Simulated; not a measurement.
# Sr2NiTeO6: a trial structure relaxed

Where does Sr2NiTeO6 go from the start given, K2NaScF6 type (Fm-3m, No. 225)?

Computed with an electronic-structure code (DFT PBE, scalar-relativistic, plane waves, PAW, unless a step's input says otherwise).

## 1. Starting point

It takes space group Fm-3m (No. 225, cubic). Conventional cell: a = 7.888 Å, b = 7.888 Å, c = 7.888 Å, α = 90.00°, β = 90.00°, γ = 90.00°. Around Sr (site symmetry -43m) lie 12 O at 2.79 Å. Ni (site symmetry m-3m) has 6 O at 2.10 Å in its first shell of neighbours. Around Te (site symmetry m-3m) lie 6 O at 1.85 Å. Around O (site symmetry 4mm) lie 1 Te at 1.85 Å and 1 Ni at 2.10 Å.

Structure file:

```
Sr Ni Te O
1.0
     0.00000    3.94386    3.94386
     3.94386    0.00000    3.94386
     3.94386    3.94386    0.00000
Sr Ni Te O
2 1 1 6
Cartesian
  1.9719 1.9719 1.9719
  5.9158 5.9158 5.9158
  3.9439 3.9439 3.9439
  0.0000 0.0000 0.0000
  1.8473 3.9439 3.9439
  3.9439 1.8473 3.9439
  6.0404 3.9439 3.9439
  3.9439 6.0404 3.9439
  3.9439 3.9439 1.8473
  3.9439 3.9439 6.0404
```

## 2. Probe: one point at the start

Contents of input.yaml:

```yaml
crystal:
  lattice:
    - [0.0, 3.9438608627, 3.9438608627]
    - [3.9438608627, 0.0, 3.9438608627]
    - [3.9438608627, 3.9438608627, 0.0]
  atoms:
    - { symbol: Sr, position: [0.25, 0.25, 0.25] }
    - { symbol: Sr, position: [0.75, 0.75, 0.75] }
    - { symbol: Ni, position: [0.5, 0.5, 0.5], spin: 2.0 }
    - { symbol: Te, position: [0.0, 0.0, 0.0] }
    - { symbol: O, position: [0.7658, 0.2342, 0.2342] }
    - { symbol: O, position: [0.2342, 0.7658, 0.2342] }
    - { symbol: O, position: [0.2342, 0.7658, 0.7658] }
    - { symbol: O, position: [0.7658, 0.2342, 0.7658] }
    - { symbol: O, position: [0.2342, 0.2342, 0.7658] }
    - { symbol: O, position: [0.7658, 0.7658, 0.2342] }
basis:
  ecutwfc: 420
kpoints:
  mp_grid: { grid: [4, 4, 4] }
hamiltonian:
  xc: pbe
scf:
  occupations: { method: gaussian, width: 0.1 }
  lower_state_search: "off"
output:
  forces: true
  stress: true
  eigenvalues: true
  populations: true
magnetization:
  spin_polarized: true
```

The run is started by

```
dft run input.yaml --threads 1 --pin off --max-ram 2560MiB --backend cpu --events-out ev --progress --plain --runs-dir out
```

Standard output (excerpt; [...] marks lines left out):

```text
[...]
SCF converged after 12 iterations
Magnetization: 2.0000 μB (46.0000 up, 44.0000 down)
Absolute magnetization: 2.0549 μB (∫|ρ↑−ρ↓|, with the PAW one-centre terms)
Spin contamination: 0.0022 ħ² per cell (⟨S²⟩ above its minimum at these occupations)
[...]
Free energy (F): -23314.958069 eV
[...]
E sigma→0 (E₀):  -23314.958066 eV
Entropy (-TS):   -0.000005 eV (-0.001 meV/atom)
Fermi energy:    11.149469 eV
[...]
--- Forces (eV/Å), atoms counted from 1 ---
  atom   1  Sr    -0.00000000    -0.00000000     0.00000000
  atom   2  Sr     0.00000000    -0.00000000    -0.00000000
  atom   3  Ni     0.00000000    -0.00000000     0.00000000
[...]
  atom   8  O     -0.00000000    -3.01271123     0.00000000
[...]
--- Stress (GPa, compression-positive) ---
       12.813435      -0.000000      -0.000000
        0.000000      12.813435      -0.000000
        0.000000       0.000000      12.813435
  P = ⅓ Tr σ = 12.8134 GPa (128.134 kbar)
--- Band table (eV; the first three rows and the last of 16) ---
[...]
--- Löwdin populations: 10 sites ---
  site symbol       q [e]    m [muB]
     0     Sr      8.2963    -0.0011
     1     Sr      8.2963    -0.0011
     2     Ni     16.8103     1.5891
     3     Te     13.1888     0.0218
     4      O      7.0790     0.0641
     5      O      7.0790     0.0641
     6      O      7.0790     0.0641
     7      O      7.0790     0.0641
     8      O      7.0790     0.0641
     9      O      7.0790     0.0641
  spilling = 0.010385 (of n_electrons = 90.000000)
```

It took 10 s on 1 thread of Arm Neoverse V2, shared host; peak memory 0.48 GiB.

Site by site:

```
atom  moment in the atom's sphere (μB)  Löwdin electrons
 Sr1                              0.00              8.30
 Sr2                              0.00              8.30
 Ni3                              1.61             16.81
 Te4                              0.02             13.19
  O5                              0.05              7.08
  O6                              0.05              7.08
  O7                              0.05              7.08
  O8                              0.05              7.08
  O9                              0.05              7.08
 O10                              0.05              7.08
```

The Löwdin counts miss 0.94 of the 90 electrons, which the atomic orbitals do not span, so they are no charges.

Read-out: pressure 12.8 GPa, largest force 3.01 eV/Å, gap on this mesh 0.52 eV. Stress or forces are large, so a loose relaxation on a coarse mesh comes first.

## 3. Rough relaxation on the coarse mesh

input.yaml: that of step 2 with these lines changed.

```diff
@@ -8,3 +8,3 @@
     - { symbol: Sr, position: [0.75, 0.75, 0.75] }
-    - { symbol: Ni, position: [0.5, 0.5, 0.5], spin: 2.0 }
+    - { symbol: Ni, position: [0.5, 0.5, 0.5], spin: 1.77 }
     - { symbol: Te, position: [0.0, 0.0, 0.0] }
@@ -32 +32,6 @@
   spin_polarized: true
+relax:
+  adjacent_minimum: "off"
+  f_tol: 0.04
+  max_steps: 70
+  cell: { stress_tol: 0.4 }
```

The run is started by

```
dft run input.yaml --threads 1 --pin off --max-ram 2560MiB --backend cpu --events-out ev --progress --plain --runs-dir out
```

Standard output:

```text
Warning: RAYON_NUM_THREADS=1 ignored (pool sized by the plan → 1); use --threads N
Engine: dft, aarch64-unknown-linux-gnu
Pseudopotentials: kind: paw
Pseudopotential: Sr, paw, valence charge 10, recommended cutoff 420 eV (normal), Sr.paw
Pseudopotential: Ni, paw, valence charge 18, recommended cutoff 420 eV (normal), Ni.paw
Pseudopotential: Te, paw, valence charge 16, recommended cutoff 420 eV (normal), Te.paw
Pseudopotential: O, paw, valence charge 6, recommended cutoff 420 eV (normal), O.paw
Functional definition: PBE
  parameter kappa = 0.804
  parameter beta = 0.06672455060314922
  exchange = pbe_x(kappa = kappa, mu = beta*pi^2/3)
  correlation = pbe_c(beta = beta)
Crystal: 10 atoms, lattice volume = 122.686 Å³
Basis set: ecut = 420 eV, 2421 PW (Γ), exchange–correlation on 80×80×80 points (8 copies of the dense FFT grid, shifted against one another)
Bands: 56, of which v1, the nominal top of the filled ones, is band 45 counted from 1 (44 counted from 0)
Symmetry: 48 space group operations
Space group: Fm-3m (ITA 225), of the structure as read, at distance tolerance 5.0e-5 Å
Magnetic group: BNS 225.116 (UNI 1618), of the structure as read, at distance tolerance 5.0e-5 Å
k-points: 8 of 64
Non-local potential: Sr, projectors of the file, l = 0: 3, l = 1: 2, l = 2: 2
Non-local potential: Ni, projectors of the file, l = 0: 3, l = 1: 2, l = 2: 3, l = 3: 1
Non-local potential: Te, projectors of the file, l = 0: 2, l = 1: 2, l = 2: 2, l = 3: 2
Non-local potential: O, projectors of the file, l = 0: 2, l = 1: 2, l = 2: 1
PAW form: soft (Blöchl's): semilocal exchange-correlation on the pseudo side does not see the compensation charge
PAW one-centre angular grid: Sr, 110 points (default); XC on 64 Gauss nodes
PAW one-centre angular grid: Ni, 590 points (default); XC on 64 Gauss nodes
PAW one-centre angular grid: Te, 590 points (default); XC on 64 Gauss nodes
PAW one-centre angular grid: O, 110 points (default); XC on 64 Gauss nodes
Initial density: superposition of atomic densities (chi_scale 0.1, normalization cell, long waves kept (reshape's long-wave potential 0.01 eV rms))
Starting moments: Σ|m| = 1.77 μB on 1 of 10 sites
Initial wavefunctions: pseudopotential atomic-orbital guess
Functional: x = pbe(κ = 0.804, μ = 0.2195149727645171), c = pbe(β = 0.06672455060314922)
SCF iter   1: F=—  HF=-23322.038584 eV  |F-HF|=—  |Δ(HF+E_count)|=         —  Δρ=1.77e-1 (↑5.20e-2 ↓1.77e-1)  dr2=5.84e1  dr2_m=5.22e0  M=0.252 μB ∫|m|=0.305 μB  β_m=0.30  ethr=3.10e-3  ⟨swp⟩=8.8  Hψ=4290  notcnv=0
preconditioner: auto → Kerker (q_TF=auto, 2.591 Å⁻¹)  [metal: Δε(μ)=0.108 eV  Ē_g=14.041 eV  σ=0.100 eV  W_gap=0.50  n_scr=26 (ndim 8)  ℏωp=27.6 eV  f_vac=0.000  D(μ)=6.42/eV (n_scr^D=58)]
spin=Collinear: Kerker preconditioning applied to the charge; magnetization (m = ρ↑ − ρ↓) channel mixes plain (no charge-response kernel on spin).
SCF iter   2: F=—  HF=-23317.129566 eV  |F-HF|=—  |Δ(HF+E_count)|=    4.91e0  Δρ=5.73e-2 (↑3.97e-2 ↓5.73e-2)  dr2=7.46e0  dr2_m=3.89e-1  M=1.991 μB ∫|m|=2.026 μB  β_m=0.30  ethr=3.10e-3  ⟨swp⟩=3.4  Hψ=2095  notcnv=0  defer=46
preconditioner: auto → Resta (q_TF=auto, 2.591 Å⁻¹)  ε∞=5.0  [insulator: Δε(μ)=0.282 eV  Ē_g=13.904 eV  σ=0.100 eV  W_gap=0.81  n_scr=26 (ndim 8)  ℏωp=27.6 eV  f_vac=0.000  D(μ)=1.15/eV (n_scr^D=0)  ε∞_Penn≈5.0]
spin=Collinear: Resta preconditioning applied to the charge; magnetization (m = ρ↑ − ρ↓) channel mixes plain (no charge-response kernel on spin).
SCF iter   3: F=—  HF=-23315.636614 eV  |F-HF|=—  |Δ(HF+E_count)|=    1.49e0  Δρ=3.17e-2 (↑2.11e-2 ↓3.17e-2)  dr2=3.06e0  dr2_m=1.66e-1  M=1.942 μB ∫|m|=1.969 μB  β_m=0.30  ethr=3.10e-3  ⟨swp⟩=2.5  Hψ=1875  notcnv=0  defer=69
SCF iter   4: F=—  HF=-23315.023622 eV  |F-HF|=—  |Δ(HF+E_count)|=   6.13e-1  Δρ=1.96e-2 (↑1.65e-2 ↓1.96e-2)  dr2=7.03e-1  dr2_m=8.75e-2  M=1.982 μB ∫|m|=2.005 μB  β_m=0.30  ethr=3.10e-3  ⟨swp⟩=3.0  Hψ=1961  notcnv=0  defer=59
Mixer restart at iter 4: flushing history
spin-set hold released at iteration 4 (the charge has settled, or the pull on large starting moments outlasts its swing): the magnetisation degrees of freedom join the quasi-Newton model from the next iteration; the mixer history was flushed
SCF iter   5: F=—  HF=-23314.892303 eV  |F-HF|=—  |Δ(HF+E_count)|=   1.31e-1  Δρ=1.28e-2 (↑7.41e-3 ↓1.28e-2)  dr2=1.69e-1  dr2_m=8.51e-2  M=2.000 μB ∫|m|=2.040 μB  β_m=0.31  ethr=7.82e-4  ⟨swp⟩=2.4  Hψ=1707  notcnv=0  defer=59
SCF iter   6: F=—  HF=-23314.922503 eV  |F-HF|=—  |Δ(HF+E_count)|=   3.02e-2  Δρ=8.07e-3 (↑5.67e-3 ↓8.07e-3)  dr2=6.61e-2  dr2_m=4.13e-2  M=2.000 μB ∫|m|=2.042 μB  β_m=0.50  ethr=1.88e-4  ⟨swp⟩=2.0  Hψ=1130  notcnv=0  defer=59
SCF iter   7: F=—  HF=-23314.957554 eV  |F-HF|=—  |Δ(HF+E_count)|=   3.51e-2  Δρ=1.81e-3 (↑1.52e-3 ↓1.81e-3)  dr2=7.93e-3  dr2_m=1.19e-3  M=2.000 μB ∫|m|=2.050 μB  β_m=0.59  ethr=7.34e-5  ⟨swp⟩=2.0  Hψ=1251  notcnv=0  defer=59
SCF iter   8: F=—  HF=-23314.957861 eV  |F-HF|=—  |Δ(HF+E_count)|=   3.07e-4  Δρ=1.03e-3 (↑4.80e-4 ↓1.03e-3)  dr2=1.50e-3  dr2_m=2.14e-4  M=2.000 μB ∫|m|=2.054 μB  β_m=0.79  ethr=8.82e-6  ⟨swp⟩=2.0  Hψ=1344  notcnv=0  defer=59
SCF iter   9: F=—  HF=-23314.958081 eV  |F-HF|=—  |Δ(HF+E_count)|=   2.20e-4  Δρ=1.83e-4 (↑1.35e-4 ↓1.83e-4)  dr2=7.38e-5  dr2_m=8.10e-6  M=2.000 μB ∫|m|=2.055 μB  β_m=0.79  ethr=1.67e-6  ⟨swp⟩=2.0  Hψ=1348  notcnv=0  defer=59
SCF iter  10: F=—  HF=-23314.958066 eV  |F-HF|=—  |Δ(HF+E_count)|=   1.51e-5  Δρ=5.21e-5 (↑2.64e-5 ↓5.21e-5)  dr2=4.12e-6  dr2_m=4.49e-7  M=2.000 μB ∫|m|=2.056 μB  β_m=0.88  ethr=8.21e-8  ⟨swp⟩=2.0  Hψ=1303  notcnv=0  defer=59
SCF iter  11: F=—  HF=-23314.958069 eV  |F-HF|=—  |Δ(HF+E_count)|=   2.83e-6  Δρ=1.92e-5 (↑1.52e-5 ↓1.92e-5)  dr2=8.33e-7  dr2_m=1.75e-8  M=2.000 μB ∫|m|=2.056 μB  β_m=0.94  ethr=4.58e-9  ⟨swp⟩=2.0  Hψ=1451  notcnv=0  defer=59
iter 12 did not close the SCF: its close was put off until two iterations running show no level that it waits for move by more than its bar (scf_convergence_deferred on its scf_iter line)
SCF iter  12: F=-23314.958069 eV  HF=-23314.958069 eV  |F-HF|=5.82e-9  |Δ(HF+E_count)|=   1.09e-7  Δρ=1.76e-6 (↑1.22e-6 ↓1.76e-6)  dr2=5.34e-9  dr2_m=1.05e-9  M=2.000 μB ∫|m|=2.056 μB  β_m=0.93  ethr=1.11e-10  ⟨swp⟩=11.9  Hψ=4669  notcnv=0
iter 13 did not close the SCF: its close was put off until two iterations running show no level that it waits for move by more than its bar (scf_convergence_deferred on its scf_iter line)
SCF iter  13: F=-23314.958069 eV  HF=-23314.958069 eV  |F-HF|=1.82e-10  |Δ(HF+E_count)|=   6.54e-9  Δρ=7.98e-7 (↑6.25e-7 ↓7.98e-7)  dr2=2.10e-9  dr2_m=1.77e-11  M=2.000 μB ∫|m|=2.056 μB  β_m=0.97  ethr=5.93e-12  ⟨swp⟩=1.0  Hψ=2511  notcnv=0
SCF iter  14: F=-23314.958069 eV  HF=-23314.958069 eV  |F-HF|=1.82e-11  |Δ(HF+E_count)|=  6.62e-10  Δρ=2.03e-7 (↑1.79e-7 ↓2.03e-7)  dr2=1.30e-10  dr2_m=1.15e-12  M=2.000 μB ∫|m|=2.056 μB  ethr=2.33e-12  ⟨swp⟩=1.0  Hψ=2078  notcnv=0
SCF 1 converged in 14 iterations: F = -23314.958069 eV  dr2 = 1.30e-10
relax step   1: F+E_penalty+E_count = -23314.95806875 eV  Δ(F+E_penalty+E_count) = +0.000e0 eV  max|allowed force component| = 3.013e0 eV/Å  Δτ_max = 0.0000 Å  P = +12.814 GPa  Ω = 122.686 Å³  (14 SCF iters, dr2 threshold 1.00e-7 eV, accepted)
[... 16 lines left out ...]
relax step   2: F+E_penalty+E_count = -23315.64585190 eV  Δ(F+E_penalty+E_count) = -6.878e-1 eV  max|allowed force component| = 6.861e-1 eV/Å  Δτ_max = 0.0463 Å  P = +1.282 GPa  Ω = 127.739 Å³  energy of the carried Pulay correction = -1.851e-2 eV  (7 SCF iters, dr2 threshold 1.00e-6 eV, accepted)
[... 11 lines left out ...]
relax step   3: F+E_penalty+E_count = -23315.69127865 eV  Δ(F+E_penalty+E_count) = -4.543e-2 eV  max|allowed force component| = 1.296e-1 eV/Å  Δτ_max = 0.0189 Å  P = +0.589 GPa  Ω = 127.328 Å³  energy of the carried Pulay correction = -1.703e-2 eV  (6 SCF iters, dr2 threshold 1.00e-6 eV, accepted)
[... 11 lines left out ...]
relax step   4: F+E_penalty+E_count = -23315.69218037 eV  Δ(F+E_penalty+E_count) = -9.017e-4 eV  max|allowed force component| = 1.150e-2 eV/Å  Δτ_max = 0.0035 Å  P = +0.002 GPa  Ω = 127.667 Å³  energy of the carried Pulay correction = -1.826e-2 eV  (6 SCF iters, dr2 threshold 1.00e-6 eV, accepted)
[... 11 lines left out ...]
relax step   5: F+E_penalty+E_count = -23315.71301365 eV  Δ(F+E_penalty+E_count) = -2.083e-2 eV  max|allowed force component| = 9.937e-3 eV/Å  Δτ_max = 0.0000 Å  P = +0.259 GPa  Ω = 127.667 Å³  stress off target by 2.59e-1 GPa  SCF on the basis re-selected at this cell (its energy is not comparable with the rows above)  (6 SCF iters)
basis re-selected at this cell: Δ(F+E_penalty+E_count) = -2.083e-2 eV, ΔP = +0.257 GPa vs the last step (what re-selecting the basis moved, of the pressure what is left beyond the Pulay correction that the steps carried, after the strain that the cell walked since its last selection, with what the two solves' SCF thresholds leave and, on support functions, any second-order correction that the steps lacked; it is no measure of the basis error at this ecutwfc). This SCF's stress stands 2.59e-1 GPa from its target on what of the cell is left free (relax.cell.stress_tol is 4.00e-1 GPa) and its largest allowed force component is 9.94e-3 eV/Å (relax.f_tol is 4.00e-2 eV/Å): within both
SCF converged after 6 iterations
Magnetization: 1.9982 μB (45.9991 up, 44.0009 down)
Absolute magnetization: 2.0486 μB (∫|ρ↑−ρ↓|, with the PAW one-centre terms)
Spin contamination: 0.0039 ħ² per cell (⟨S²⟩ above its minimum at these occupations)
Per-site moments (μB) at R_I (Å): [(-0.0014842493628917151, 1.1659487230679857), (-0.0014842493628916915, 1.165948723067986), (1.5623980361037042, 0.8476316367569233), (0.027208686279525482, 0.8009382629036376), (0.05281378615422643, 0.8009382629036376), (0.052813786154226425, 0.8009382629036376), (0.052813786154226425, 0.8009382629036376), (0.05281378615422636, 0.8009382629036376), (0.052813786154226376, 0.8009382629036376), (0.052813786154226355, 0.8009382629036376)]
Free energy (F): -23315.713014 eV
Harris-Foulkes:  -23315.713014 eV  (|F-HF|=1.48e-9)
Internal energy: -23315.708397 eV  (E = F + TS)
E sigma→0 (E₀):  -23315.710705 eV
Entropy (-TS):   -0.004616 eV (-0.462 meV/atom)
Fermi energy:    10.517963 eV
--- Per-component energies (eV) ---
  E_band       = -710.758782
  E_kinetic    = 2006.297952
  E_local      = -9013.648857  (includes V_loc(G=0)·N_el)
  E_nonlocal   = 1025.810655
  E_hartree    = 3793.734802
  E_xc         = -999.358452
  E_vxc        = -1104.359424  (∫ρ·V_xc dr)
  E_paw        = -12638.143722  (= ΣΔE_a)
  E_vpaw       = -1212.348457  (= ΣTr[D̂ρ^β])
  E_aug_tail   = 0.015237  (compensation charges beyond the density's cutoff)
  E_ewald      = -7490.416012
  E_smearing   = -0.004616  (= −TS)
  E_closure    = -0.000000  (closes the sum)
  Σ components = -23315.713014   (vs F -23315.713014, Δ=0.00e0)
--- Forces (eV/Å), atoms counted from 1 ---
  atom   1  Sr    -0.00000000     0.00000000    -0.00000000
  atom   2  Sr     0.00000000     0.00000000     0.00000000
  atom   3  Ni     0.00000000    -0.00000000    -0.00000000
  atom   4  Te    -0.00000000     0.00000000    -0.00000000
  atom   5  O      0.00993736     0.00000000     0.00000000
  atom   6  O      0.00000000     0.00993736     0.00000000
  atom   7  O     -0.00993736    -0.00000000    -0.00000000
  atom   8  O     -0.00000000    -0.00993736    -0.00000000
  atom   9  O      0.00000000    -0.00000000     0.00993736
  atom  10  O     -0.00000000    -0.00000000    -0.00993736
  max |Σ_I F_I| component: 1.56e-17 eV/Å
--- Stress (GPa, compression-positive) ---
        0.259286      -0.000000      -0.000000
       -0.000000       0.259286      -0.000000
       -0.000000      -0.000000       0.259286
  P = ⅓ Tr σ = 0.2593 GPa (2.593 kbar)
--- Band table (eV; the first three rows and the last of 16) ---
  k-point 0 ↑: bands = ["-93.7133", "-54.0897", "-54.0897", "-54.0897", "-28.0717", "-28.0717", "-27.9712", "-27.9712", "-27.9712", "-23.1197", "-23.0747", "-9.7323", "-7.5299", "-7.5299", "-7.5299", "-6.5098", "-6.5098", "-5.2905", "-5.2905", "-5.2905", "-5.0991", "-5.0991", "-5.0991", "-0.5269", "4.1113", "4.1113", "4.1113", "5.9216", "5.9216", "6.3872", "6.3872", "6.3872", "8.4565", "8.4565", "8.4565", "8.7168", "8.7168", "8.7168", "9.0547", "9.0547", "9.0547", "9.6015", "9.6015", "9.6015", "10.3384", "10.3384", "11.3272", "15.1566", "15.1566", "15.4170", "15.4170", "15.4170", "15.9503", "17.2443", "17.2443", "17.2443"]
[... 3 lines left out ...]
--- Relaxed structure (4 steps of the walk, 4 accepted, 1 SCFs on fresh bases) ---
  F+E_penalty+E_count = -23315.71301365 eV   max|allowed force component| = 9.937e-3 eV/Å   (the final SCF, on the basis selected at the relaxed cell)
  cell:  # Å, volume = 127.6675 Å³
    - [-1.4267041692107653e-33, 3.996533090086208, 3.996533090086208]
    - [3.996533090086208, -2.7769777579280963e-33, 3.996533090086208]
    - [3.996533090086208, 3.996533090086208, -1.5286116098686771e-33]
  atoms:
    - { symbol: Sr, position: [0.24999999999999997, 0.24999999999999997, 0.24999999999999997] }
    - { symbol: Sr, position: [0.75, 0.75, 0.75] }
    - { symbol: Ni, position: [0.49999999999999994, 0.49999999999999994, 0.49999999999999994] }
    - { symbol: Te, position: [-5.7730854142274e-19, 4.893377160630848e-19, -2.5841429949398656e-19] }
    - { symbol: O, position: [0.757080890816777, 0.24291910918322296, 0.24291910918322301] }
    - { symbol: O, position: [0.24291910918322296, 0.757080890816777, 0.24291910918322301] }
    - { symbol: O, position: [0.24291910918322301, 0.757080890816777, 0.757080890816777] }
    - { symbol: O, position: [0.757080890816777, 0.24291910918322301, 0.757080890816777] }
    - { symbol: O, position: [0.24291910918322296, 0.24291910918322296, 0.757080890816777] }
    - { symbol: O, position: [0.757080890816777, 0.757080890816777, 0.24291910918322301] }
--- Löwdin populations: 10 sites ---
  site symbol       q [e]    m [muB]
     0     Sr      8.2992    -0.0011
     1     Sr      8.2992    -0.0011
     2     Ni     16.8015     1.5456
     3     Te     13.4166     0.0427
     4      O      7.0464     0.0676
     5      O      7.0464     0.0676
     6      O      7.0464     0.0676
     7      O      7.0464     0.0676
     8      O      7.0464     0.0676
     9      O      7.0464     0.0676
  spilling = 0.010059 (of n_electrons = 90.000000)
```

Wall time 39 s (1 thread of Arm Neoverse V2, shared host); peak memory 0.48 GiB.

Relaxation path:

| step | energy from step 1 (eV/cell) | largest force component (eV/Å) | pressure (GPa) | volume (Å³) |
| --- | --- | --- | --- | --- |
| 1 | 0.0000 | 3.0127 | 12.81 | 122.69 |
| 2 | -0.6878 | 0.6861 | 1.28 | 127.74 |
| 3 | -0.7332 | 0.1296 | 0.59 | 127.33 |
| 4 | -0.7341 | 0.0115 | 0.00 | 127.67 |
| 5 | -0.7549 | 0.0099 | 0.26 | 127.67 |

Step 1 is the start. Step 5 repeats the geometry before it on a plane-wave basis chosen anew for that cell, so its energy need not be comparable with the rows above.

Lengths and angles in the start's conventional setting:

|  | before | after | change |
| --- | --- | --- | --- |
| a (Å) | 7.888 | 7.993 | +1.3 % |
| b (Å) | 7.888 | 7.993 | +1.3 % |
| c (Å) | 7.888 | 7.993 | +1.3 % |
| volume (Å³/atom) | 12.27 | 12.77 | +4.1 % |
| shortest distance (Å) | 1.847 | 1.942 | +5.1 % |
| space group (0.01 Å) | Fm-3m | Fm-3m | same |

Forces and stress were held to the start's 48 operations: a distortion of lower symmetry was not tested.

Per atom:

| atom | moment in the atom's sphere (μB) | Löwdin electrons |
| --- | --- | --- |
| Sr1 | 0.00 | 8.30 |
| Sr2 | 0.00 | 8.30 |
| Ni3 | 1.56 | 16.80 |
| Te4 | 0.03 | 13.42 |
| O5 | 0.05 | 7.05 |
| O6 | 0.05 | 7.05 |
| O7 | 0.05 | 7.05 |
| O8 | 0.05 | 7.05 |
| O9 | 0.05 | 7.05 |
| O10 | 0.05 | 7.05 |

The Löwdin counts miss 0.91 of the 90 electrons, which the atomic orbitals do not span, so they are no charges.

(Continued in part 2 of 3.)
